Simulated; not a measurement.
MgSe (zincblende), relaxed with r2SCAN in a PAW code. Space group F-43m (No. 216), cubic; conventional cell a = 5.947 Å, 26.29 Å³ an atom. Around Mg lie 4 Se at 2.58 Å; around Se lie 4 Mg at 2.58 Å.

The axes x, y and z are those of this cell:
```yaml
crystal:
  lattice:
    - [0.00000, 2.97354, 2.97354]
    - [2.97354, 0.00000, 2.97354]
    - [2.97354, 2.97354, 0.00000]
  atoms:
    - { symbol: Mg, position: [0.00000, 0.00000, 0.00000] }
    - { symbol: Se, position: [0.25000, 0.25000, 0.25000] }
```

Unstrained: The PBE gap is direct at Γ: 2.647 eV. The r2SCAN gap is direct at Γ: 3.334 eV. HSE06 gives a direct gap of 3.620 eV at Γ. Meshes: PBE 8×8×8, r2SCAN 8×8×8, HSE06 6×6×6. Strains are changes of length per length. After each strain the atoms were relaxed again with r2SCAN within the symmetry that the strain leaves, so tilts or polar shifts that break it weren't tested; points keep the names that they have in the unstrained zone. The cell comes from a prototype generator: it can be a known phase or a hypothetical one. Spin polarisation is off.

Q: Apply epitaxial -1.56 % in the plane normal to [111], free normal strain +1.25 %. How far does the gap move, against the unstrained cell?

A: PBE: the gap goes from 2.647 to 2.655 eV (+0.008 eV); with r2SCAN the top three valence levels at Γ, degenerate before, become 2+1 from the top over 187 meV. r2SCAN: the gap goes from 3.334 to 3.346 eV (+0.012 eV). HSE06: the gap goes from 3.620 to 3.633 eV (+0.013 eV). The r2SCAN energy rises by 3.7 meV an atom.

Q: Estimate what uniaxial -0.71 % along x, other directions held does to the gap.

A: PBE: the gap goes from 2.647 to 2.664 eV (+0.017 eV); with r2SCAN the top three valence levels at Γ, degenerate before, become 1+2 from the top over 20 meV. r2SCAN: the gap goes from 3.334 to 3.354 eV (+0.020 eV). HSE06: the gap goes from 3.620 to 3.640 eV (+0.020 eV). The r2SCAN energy rises by 0.3 meV an atom.

Q: One strain changed the r2SCAN stress by xx -1.07, yy -1.07, zz -1.07, xy -0.40, xz -0.40, yz -0.40 GPa (compression positive) and the gap by -0.147 eV (PBE), -0.157 eV (r2SCAN), -0.158 eV (HSE06). Which kind of strain was it, and roughly how large?

A: Uniaxial +2.26 % along [111], other directions held. The pattern of the stress gives the kind; the size needs the stiffness, so it is an estimate.

Spin-orbit coupling is left out.

The meshes of the hybrids are coarse, so their gaps aren't converged to the digits shown.

The splittings at Γ are without spin-orbit coupling, which regroups them where it is of like size or larger.

Wall-clock times with 2 atoms in the input: PBE single point (4 runs), 1.2 to 1.8 s each; r2SCAN single point (4 runs), 2.6 to 4.5 s each; HSE06 single point (4 runs), 33 to 38 s each. They ran on 4 threads of Arm Neoverse V1 (where recorded). Launch command of the longest: `dft run input.yaml --threads 4 --pin off --max-ram 4608MiB --backend cpu --events-out ev --progress --plain --runs-dir out`. Each time covers all that its run computed. Some hosts were shared with other jobs. The program was a development build.
